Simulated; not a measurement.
BaNaH3Pd (Pmmn) at 2 levels of theory

One geometry, relaxed with PBE; plane waves with PAW potentials, scalar-relativistic. No spin polarisation. Gaps are the least over mesh and band path; pressure is positive in compression.

```
CELL_PARAMETERS angstrom
4.34681 0.00000 0.00000
0.00000 5.60725 0.00000
0.00000 0.00000 8.32061
ATOMIC_POSITIONS crystal
Na 0.50000 0.00000 0.98182
Na 0.00000 0.50000 0.01818
Ba 0.00000 0.00000 0.37117
Ba 0.50000 0.50000 0.62883
H 0.00000 0.70382 0.77747
H 0.00000 0.29618 0.77747
H 0.50000 0.79618 0.22253
H 0.50000 0.20382 0.22253
H 0.50000 0.00000 0.58285
H 0.00000 0.50000 0.41715
Pd 0.00000 0.00000 0.75735
Pd 0.50000 0.50000 0.24265
```

```tsv
level	cutoff (eV)	k mesh	gap (eV)	pressure (GPa)
PBE	420	8×6×6	0.46	0.0
```

Problem. What comes out on the same cell with r2SCAN?

Solution.
```csv
level,cutoff (eV),k mesh,gap (eV),pressure (GPa)
r2SCAN,500,8×6×6,0.68,-0.7
```

Spin-orbit coupling matters for the bands of heavy elements and is left out.

The structure comes from a generated guess; another structure or a mixture of phases may lie lower.

Time and hardware: 4 of the runs behind this (inputs of 12 atoms; 1 unconverged or failed) lasted 2.3 to 5.8 min of wall time each, on one thread of Intel Xeon Platinum 8488C (Sapphire Rapids). The hosts were shared with other jobs. The program was a development build.
